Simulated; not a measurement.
## Si, A15: geometry optimisation

Computed with DFT, LDA (PW92), plane waves (420 eV) with PAW, scalar-relativistic. The PAW files were generated under PBE, with cores re-solved for the functional.

k-point mesh 5×5×5, Fermi-Dirac smearing 0.1 eV, no spin polarisation. Cell and atoms relax.

Starting structure:

```
Si
1.0
     4.93412    0.00000    0.00000
     0.00000    4.93412    0.00000
     0.00000    0.00000    4.93412
Si
8
Cartesian
  0.0000 0.0000 0.0000
  2.4671 2.4671 2.4671
  1.2335 0.0000 2.4671
  3.7006 0.0000 2.4671
  2.4671 1.2335 0.0000
  2.4671 3.7006 0.0000
  0.0000 2.4671 1.2335
  0.0000 2.4671 3.7006
```

Q: What cell does the relaxation end in?

A: Pm-3n with a = 4.851 Å; 14.27 Å³ per atom against 15.02 at the start (-4.9 %).

Q: How much energy does the relaxation gain?

A: 10.1 meV per atom.

Path of the relaxation (the plane waves are chosen anew near the end, which can shift the energy a little):

```csv
step,E − E(final) (meV/atom),V (Å³/atom),P (GPa),max force (eV/Å)
0,10.13,15.015,-4.18,0.000
1,0.25,14.409,-0.84,0.000
2,-0.15,14.263,0.07,0.000
3,-0.15,14.274,0.00,0.000
4,0.00,14.274,-0.02,0.000
```

Run time: the run behind this (8 atoms in its input) needed 6.9 s of wall time on 2 threads (processor not recorded). The program was a development build.
